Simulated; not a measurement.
Notes on LiZnSi

```xyz
9
Lattice="2.0931 3.6254 0.0000 -2.0931 3.6254 0.0000 0.0000 0.0000 9.1655" Properties=species:S:1:pos:R:3 pbc="T T T"
Si    0.0000    0.0000    0.0000
Zn    0.0000    0.0000    2.7023
Zn    0.0000    0.0000    6.4632
Li   -0.0002    2.4170    4.5827
Zn    0.0002    4.8337    0.0000
Li   -0.0002    2.4170    1.4665
Li    0.0002    2.4170    7.6990
Si    0.0002    4.8337    3.3296
Si   -0.0002    4.8337    5.8359
```

Single point with PBE, no spin polarisation. Cutoff 420 eV, PAW datasets, 9×9×4 Γ-centred k mesh, fermi-dirac filling (width 0.1 eV).

Question: Where is the largest force?

Answer: The largest is on Si9 (and as large on other atoms): 0.44 eV/Å, components (0.00, 0.00, -0.44). It makes 105° with the line to a nearest neighbour, Zn3 at 2.50 Å.

Question: What does the stress say?

Answer: The pressure is 0.0 GPa (compression positive), so with the atoms held at these fractions the cell is close to zero pressure.

Question: What happens at the Fermi level?

Answer: It is a metal, with about 1.6 states/eV a cell as the mean within 0.25 eV of the Fermi level, mostly Si p (80 %).

Question: Is it stable against the elements?

Answer: -0.18 eV an atom against the elements' usual phases (free molecules for gases, crystals otherwise, with no correction for O₂ or N₂), so it is bound against them; other compounds may still compete. Relaxing would lower it.

Origin: a known structure type with other elements, at an estimated volume, so it need not be a known compound.

Run time: the run behind this (9 atoms in its input) took 19 s on one thread (processor not recorded). The program was a development build.
